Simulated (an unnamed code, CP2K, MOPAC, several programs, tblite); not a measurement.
# Many methods on one cell: Ca3PbO (antiperovskite)

Ca3PbO (antiperovskite), relaxed with r2SCAN in the unnamed code, was computed with several methods. Space group Pm-3m (No. 221), cubic; conventional cell a = 4.837 Å, 22.64 Å³ an atom. Pb is surrounded by 12 Ca at 3.42 Å; O is surrounded by 6 Ca at 2.42 Å; Ca is surrounded by 2 O at 2.42 Å and 4 Pb at 3.42 Å. Note: simulated data, non-magnetic, for a generated structure that need not be the stable one.

```
Pb O Ca
1.0
     4.83727    0.00000    0.00000
     0.00000    4.83727    0.00000
     0.00000    0.00000    4.83727
Pb O Ca
1 1 3
Cartesian
  0.0000 0.0000 0.0000
  2.4186 2.4186 2.4186
  2.4186 2.4186 0.0000
  2.4186 0.0000 2.4186
  0.0000 2.4186 2.4186
```

Gaps and times are for a single point on this cell; volume and bulk modulus come from each method's own relaxation or energy curve at fixed shape. Times are rough, from shared hosts (Intel Xeon 6975P-C), and each method has its own mesh and cell size. PM6 (MOPAC), PM7 (MOPAC), GFN1-xTB (tblite), GFN2-xTB (tblite) treat a cluster of cells at its zone centre, which samples few k points: where these miss a band edge, the gap comes out too large for that reason alone. Gaps from k meshes are read at a limited set of points (mesh, symmetry points, PBE's band edges), so each method's own least gap may be somewhat smaller. xTB and the PM methods were fitted mostly to molecules, and can miss a solid's gap by electronvolts. Minimal bases can be far off for gaps. d marks a direct gap, i an indirect one (no mark: not told apart), a dash a value that wasn't computed or didn't pass its checks.

```json
{"method": "light PBE (260 eV and a coarse mesh)", "kind": "light plane-wave", "gap (eV)": "overlap 0.05", "own volume (Å³/atom)": "–", "bulk modulus (GPa)": "–", "atoms computed": "5", "processor time": "0.75 s"}
{"method": "PM7 (MOPAC)", "kind": "semi-empirical", "gap (eV)": "3.73", "own volume (Å³/atom)": "–", "bulk modulus (GPa)": "–", "atoms computed": "40", "processor time": "–"}
{"method": "GFN1-xTB (tblite)", "kind": "tight binding", "gap (eV)": "0.06", "own volume (Å³/atom)": "24.61", "bulk modulus (GPa)": "34", "atoms computed": "40", "processor time": "–"}
{"method": "PBE", "kind": "semilocal", "gap (eV)": "overlap 0.07", "own volume (Å³/atom)": "23.12", "bulk modulus (GPa)": "52", "atoms computed": "5", "processor time": "2.8 s"}
{"method": "r2SCAN", "kind": "semilocal", "gap (eV)": "0.19 d", "own volume (Å³/atom)": "22.64", "bulk modulus (GPa)": "58", "atoms computed": "5", "processor time": "6.3 s"}
{"method": "GFN2-xTB (tblite)", "kind": "tight binding", "gap (eV)": "0", "own volume (Å³/atom)": "20.61", "bulk modulus (GPa)": "41", "atoms computed": "40", "processor time": "–"}
{"method": "PBE/SZV (CP2K)", "kind": "small basis", "gap (eV)": "0.08 i", "own volume (Å³/atom)": "31.24", "bulk modulus (GPa)": "23", "atoms computed": "5", "processor time": "–"}
{"method": "PM6 (MOPAC)", "kind": "semi-empirical", "gap (eV)": "2.71", "own volume (Å³/atom)": "–", "bulk modulus (GPa)": "–", "atoms computed": "40", "processor time": "–"}
{"method": "PBE/DZVP (CP2K)", "kind": "small basis", "gap (eV)": "overlap 0.08", "own volume (Å³/atom)": "23.56", "bulk modulus (GPa)": "48", "atoms computed": "5", "processor time": "–"}
```

Against r2SCAN (0.19 eV) and with closed or daggered gaps left aside, the nearest gap at the points sampled is that of PBE/SZV (CP2K) (-0.11 eV) and the farthest that of PM7 (MOPAC) (+3.54 eV). r2SCAN is only a yardstick of convenience: semilocal gaps usually lie below measured ones, which GLLB-SC and hybrids aim to mend.

Volumes against r2SCAN's: GFN1-xTB (tblite) +8.7 %, PBE +2.1 %, GFN2-xTB (tblite) -9.0 %, PBE/SZV (CP2K) +38.0 %, PBE/DZVP (CP2K) +4.1 %.

With PBE the bands overlap or touch, or nearly. Semilocal functionals can close a real gap, so this doesn't show a metal; small gaps of other methods may in turn close between the points read or with spin-orbit coupling, and the solid may be a semimetal.

Spin-orbit coupling is left out; in compounds of Pb, Bi, Tl or Hg it can lower a gap by up to about 1 eV, split its edges or invert the bands.
